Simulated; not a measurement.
## Al6CoRu5: rattling a relaxed structure

The structure comes from a generated guess, relaxed at this level; another structure or a mixture of phases may lie lower.

Computed with an electronic-structure code, DFT PBE, scalar-relativistic, plane waves, PAW. Cutoff 420 eV; k points 10×10×4 on the computed 12-atom cell (Γ-centred); Gaussian smearing, width 0.10 eV; no spin polarisation.

The cell below (12 atoms, space group P4/mmm (No. 123)) is relaxed within its symmetry.

```xyz
12
Lattice="4.2135 0.0000 0.0000 0.0000 4.2135 0.0000 0.0000 0.0000 8.9681" Properties=species:S:1:pos:R:3 pbc="T T T"
Al    0.0000    2.1068    0.0000
Al    2.1068    0.0000    0.0000
Al    0.0000    2.1068    3.0234
Al    2.1068    0.0000    3.0234
Al    0.0000    2.1068    5.9447
Al    2.1068    0.0000    5.9447
Co    0.0000    0.0000    4.4840
Ru    2.1068    2.1068    1.5133
Ru    0.0000    0.0000    1.5230
Ru    2.1068    2.1068    4.4840
Ru    2.1068    2.1068    7.4548
Ru    0.0000    0.0000    7.4451
```

For the test it was strained at random (σ = 1.5 % a component), the atoms were moved at random (σ = 0.05 Å), and all was relaxed again on a coarse 6×6×4 mesh (in the run’s order of axes) with 0.20 eV smearing, with no symmetry imposed.

Trial moments died out on the coarse mesh, so the last step has no spin; another magnetic start might hold.

Question: What happens?

Answer: It returns, within 1 meV/atom of the unmoved cell on that mesh and with the same symmetry when read at 0.1 Å. No instability shows in this cell; modes of other wave vectors, which need another repeat, aren't tested.

Wall times with 12 atoms in the input, where recorded: PBE single point (2 runs), 10 to 31 s each; PBE cell relaxation (2 runs), 1.8 to 2.7 min each. They ran on 4 threads of Intel Xeon at 2.5 GHz (Skylake/Cascade Lake). Launch command: `dft run input.yaml --threads 4 --pin off --max-ram 8192MiB --backend cpu --events-out ev --progress --plain --runs-dir out`. This isn't a like-for-like benchmark. The hosts were shared with other jobs. The program was a development build.
